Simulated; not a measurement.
What a trial cell of Sn₃F relaxes into

All numbers below come from DFT PBE, scalar-relativistic, plane waves, PAW. Cutoff 420 eV, Γ-centred k mesh, Gaussian smearing, no spin polarisation in the final step.

Sn₃F was placed on the anti-BiF3 (D0_3) structure type (Fm-3m, No. 225), with F in place of Bi, Sn in place of F, at a guessed volume.

```xyz
4
Lattice="0.0000 3.6874 3.6874 3.6874 0.0000 3.6874 3.6874 3.6874 0.0000" Properties=species:S:1:pos:R:3 pbc="T T T"
Sn    3.6874    3.6874    3.6874
Sn    1.8437    1.8437    1.8437
Sn    5.5310    5.5310    5.5310
F     0.0000    0.0000    0.0000
```

Cell and atoms relax at zero pressure; the relaxation can't lower the symmetry of the start.

Formation energies are uncorrected and refer to the elements' standard structures at the same level (F₂ as a molecule).

Q: Which crystal results?

A: It keeps Fm-3m (No. 225). The result has the BiF3 (D0_3) structure. Conventional cell: a = 7.159 Å. Around Sn on Wyckoff site b (1 atom of the primitive cell) lie 8 Sn at 3.10 Å and 6 F at 3.58 Å; Sn on Wyckoff site c (2 atoms of the primitive cell) is coordinated by 4 F at 3.10 Å, 4 Sn at 3.10 Å and 6 Sn at 3.58 Å; F has 8 Sn at 3.10 Å and 6 Sn at 3.58 Å.

Space group Fm-3m (No. 225). a = 7.159 Å, b = 7.159 Å, c = 7.159 Å, α = 90.00°, β = 90.00°, γ = 90.00°
| atom | site | symmetry | x | y | z |
| --- | --- | --- | --- | --- | --- |
| Sn | 4b | m-3m | 0.5000 | 0.0000 | 0.0000 |
| Sn | 8c | -43m | 0.2500 | 0.7500 | 0.7500 |
| F | 4a | m-3m | 0.0000 | 0.0000 | 0.0000 |

Q: What are its volume, energy, density and gap?

A: The volume per atom is 22.93 Å³. The density is 6.79 g/cm³ and the energy over the elements is -0.57 eV/atom. The gap on the 12×12×12 mesh is 0 eV (a metal).

The final run used a 12×12×12 mesh on its 4-atom cell and 0.10 eV smearing. For metals, differences of a few meV/atom aren't resolved. A structure relaxed within its symmetry needn't be a true minimum. The steps took about 2.3 core-minutes in all.